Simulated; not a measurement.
# CrAuS2: relaxation

Run with:

```bash
dft run input.yaml --threads 2 --pin off --max-ram 4096MiB --backend cpu --events-out ev --progress --plain --runs-dir out
```

Input:

```yaml
crystal:
  lattice:
    - [1.692092, 2.92496, 0.002851]
    - [-1.690544, 2.924066, 0.002147]
    - [-1.689613, 0.980316, 6.945683]
  atoms:
    - { symbol: Au, position: [0.75013, 0.335309, 0.50836] }
    - { symbol: Cr, position: [0.339798, 0.349399, 0.991994] }
    - { symbol: S, position: [0.948481, 0.134274, 0.80945] }
    - { symbol: S, position: [0.729997, 0.55757, 0.199748] }
kpoints:
  mp_grid: { grid: [6, 6, 3], shift: [0.0, 0.5, 0.0] }
magnetization:
  spin_polarized: true
scf:
  occupations: { method: fermi_dirac, width: 0.0267 }
  lower_state_search: "off"
hamiltonian:
  pseudopotentials: { kind: paw }
  xc: r2scan
basis:
  ecutwfc: 500
  fft_grid_basis: typed
relax:
  max_steps: 60
  cell: { p_target: 5.0 }
output:
  forces: true
  stress: true
  eigenvalues: true
  bader: true
  populations: true
  elf: true
  write_potential: true
  volumetric_format: npy
  dos:
    e_range: [-12, 8]
    de: 0.05
    projected: { site_lists: { Au: [Au], Cr: [Cr], S: [S] } }
  write_density: true
checkpoint:
  read: saved_state
```

Origin of the cell: a strained cell with displaced atoms, so it need not be a known compound.

The saved state is a converged single point of the same cell, with its larger moments on Cr2 up.

Steps («new basis» is an SCF on plane waves selected anew at the same cell):

```
step  ΔH (meV/atom)  max force component (eV/Å)  P (GPa)  volume (Å³)  SCF iterations   step was
   1            0.0                       3.334    14.38        68.71               7   accepted
   2         -132.4                       0.710     2.91        75.32               9   accepted
   3         -145.6                       0.238     4.24        73.37               9   accepted
   4         -147.3                       0.005     5.06        72.73               8   accepted
   5         -147.3                       0.001     4.99        72.75               6   accepted
   6         -147.7                       0.001     5.00        72.75               9  new basis
```

The starting structure.

Space group P1 (No. 1); the run's cell has a = 3.379 Å, b = 3.378 Å, c = 7.215 Å, α = 76.38°, β = 89.93°, γ = 60.08°. Shortest distances: Au–S 2.12 Å, Cr–S 2.32 Å, S–S 3.32 Å, Au–Au 3.38 Å, Cr–Cr 3.38 Å.

The relaxed structure.

Space group R-3m (No. 166); the run's cell has a = 3.443 Å, b = 3.439 Å, c = 7.371 Å, α = 76.51°, β = 90.00°, γ = 59.96°. Shortest distances: Au–S 2.28 Å, Cr–S 2.36 Å, S–S 3.22 Å, Au–Au 3.44 Å, Cr–Cr 3.44 Å.

```
CELL_PARAMETERS angstrom
1.72130 2.98145 0.00001
-1.71771 2.97937 0.00040
-1.71972 0.99289 7.09835
ATOMIC_POSITIONS crystal
Au 0.81715 0.34415 0.50239
Cr 0.31708 0.34413 0.00239
S 0.92384 0.13061 0.82331
S 0.71033 0.55766 0.18147
```

```
Enthalpy lowered by                                     : 147.7 meV/atom
Volume change                                           : 5.89 %
Final pressure                                          : 5.00 GPa
Relaxation steps listed                                 : 6
Gap on the mesh                                         : 1.02 eV
Site moments at the end (small spheres, which read low) : Cr2 +2.7 μB
Total moment                                            : 3.00 μB
```

Caveats: no spin-orbit coupling, though heavy elements are present; the magnetic state was chosen at the start cell and may not be the lowest after relaxing.

The run took 100 s of wall time on 2 CPU thread(s) of a shared host, from a saved density.
